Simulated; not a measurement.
# PbFI: the cell at several levels of theory

One table from this session's results is given with a row withheld; the runs are named, their logs left out.

Code: an electronic-structure code. PAW datasets, plane waves, zero pressure. Values at 0 K without nuclear motion; spin polarisation is off, and the phase may be a hypothetical one.

### The system as given

In-plane lattice: a = 3.572 Å, b = 3.572 Å, γ = 120.0°; thickness between the outer nuclei 2.90 Å. Around Pb lie 3 I at 2.52 Å and 3 F at 2.52 Å; around F lie 3 Pb at 2.52 Å; around I lie 3 Pb at 2.52 Å.

The structure in full:

```
Pb F I
1.0
     3.57196    0.00000    0.00000
    -1.78598    3.09341    0.00000
     0.00000    0.00000   18.00000
Pb F I
1 1 1
Direct
  0.00000 0.00000 0.50000
  0.33333 0.66667 0.58063
  0.66667 0.33333 0.41937
```
The sheet repeats along a and b alone.

Set-up of the first run:

input.yaml reads:

```yaml
crystal:
  lattice:
    - [3.57195746, 0.0, 0.0]
    - [-1.78597873, 3.0934059016, 0.0]
    - [0.0, 0.0, 18.0]
  atoms:
    - { symbol: Pb, position: [0.0, 0.0, 0.5] }
    - { symbol: F, position: [0.3333333333, 0.6666666667, 0.5806345639] }
    - { symbol: I, position: [0.6666666667, 0.3333333333, 0.4193654361] }
  periodic: [true, true, false]
kpoints:
  mp_grid: { grid: [12, 12, 1] }
hamiltonian:
  xc: pbe
scf:
  occupations: { method: fermi_dirac, width: 0.02 }
relax:
  f_tol: 0.005
  cell: {}
```

Launch:

```
$ dft run input.yaml --threads 4 --pin off --max-ram 5529MiB --backend cpu --events-out ev --progress --plain --runs-dir out
```

Steps of the session up to this table: Relaxing with PBE; Relaxation with r2SCAN; Relaxation with PBEsol; LDA: cell and atoms; Relaxation with HSE06.

One table of the session follows, with a row left open; its other results are not shown here.

It belongs to the step «The cells side by side». 

| level | a (Å) | area (Å²/atom) |
| --- | --- | --- |
| PBE | 4.243 | 5.197 |
| r2SCAN | ? | ? |
| PBEsol | 4.158 | 4.991 |
| LDA | 4.097 | 4.844 |
| HSE06 | 4.222 | 5.145 |

Estimate the missing values for r2SCAN.

**Answer.** a (Å): 4.220; area (Å²/atom): 5.140. In the column «a (Å)» it lies between PBEsol (4.158) and HSE06 (4.222).

From the start to the first minimum the area moved by +41.1 %. LDA gives the smallest cell and PBE the largest; they differ by 7.3 % in area, a mean of 3.6 % in length. The meshes differ: PBE 12×12×1, r2SCAN 6×6×1, PBEsol 6×6×1, LDA 6×6×1, HSE06 6×6×1.

To keep in mind: Warnings in the runs' records: xc potential rough in thin density, slab cell height set.

Wall-clock times with 3 atoms in the input: PBEsol relaxation, 14 s; LDA relaxation, 19 s; r2SCAN relaxation, 32 s; PBE relaxation, 60 s; HSE06 relaxation, 8.8 min. They ran on 4 threads of Arm Neoverse V2. This isn't a like-for-like benchmark. The hosts were shared, so the times are rough. The program was a development build.
